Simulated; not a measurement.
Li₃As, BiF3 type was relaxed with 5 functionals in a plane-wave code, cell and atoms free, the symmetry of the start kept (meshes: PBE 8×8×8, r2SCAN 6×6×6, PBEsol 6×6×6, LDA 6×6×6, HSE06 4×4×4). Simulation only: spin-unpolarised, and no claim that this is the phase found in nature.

The r2SCAN result:
```
Li As
1.0
     0.00000    3.05386    3.05386
     3.05386    0.00000    3.05386
     3.05386    3.05386    0.00000
Li As
3 1
Direct
  0.25000 0.25000 0.25000
  0.75000 0.75000 0.75000
  0.50000 0.50000 0.50000
  0.00000 0.00000 0.00000
```

It is cubic, Fm-3m (No. 225); a = 6.108 Å in the conventional setting, 14.24 Å³ an atom. Around Li lie 4 Li at 2.64 Å and 4 As at 2.64 Å; around Li lie 8 Li at 2.64 Å and 6 As at 3.05 Å; around As lie 14 Li at 2.64–3.05 Å.

(1) How does the cell change with LDA?

(2) What lattice does PBE give?

(3) Held at the r2SCAN cell, what mean stress do LDA and PBE find, and does its sign point to their own minimum?

## Answers

(1) a = 5.974 Å; the volume differs by -6.4 % from r2SCAN's. Li has 4 Li at 2.59 Å and 4 As at 2.59 Å; Li has 8 Li at 2.59 Å and 6 As at 2.99 Å; As has 14 Li at 2.59–2.99 Å.

(2) a = 6.129 Å; the volume differs by +1.1 % from r2SCAN's. Around Li lie 4 Li at 2.65 Å and 4 As at 2.65 Å; around Li lie 8 Li at 2.65 Å and 6 As at 3.06 Å; around As lie 14 Li at 2.65–3.06 Å.

(3) Yes. LDA -2.62 GPa, and its relaxed volume is -6.4 % from r2SCAN's; PBE +0.47 GPa, and its relaxed volume is +1.1 % from r2SCAN's. Compression counts positive, so a positive stress asks for a larger cell.

Wall time of the runs with 4 atoms in the input: LDA single point, 1.2 s; LDA relaxation, 1.5 s; PBE band structure, 1.5 s; PBEsol relaxation, 1.6 s; PBE relaxation, 3.7 s; r2SCAN relaxation, 4 s; HSE06 relaxation, 22 s. They ran on 2 threads of Arm Neoverse V1. Launch command: `dft run input.yaml --threads 2 --pin off --max-ram 2211MiB --backend cpu --events-out ev --progress --plain --runs-dir out`. Each time covers all that its run computed. The hosts were shared, and the program was a development build.
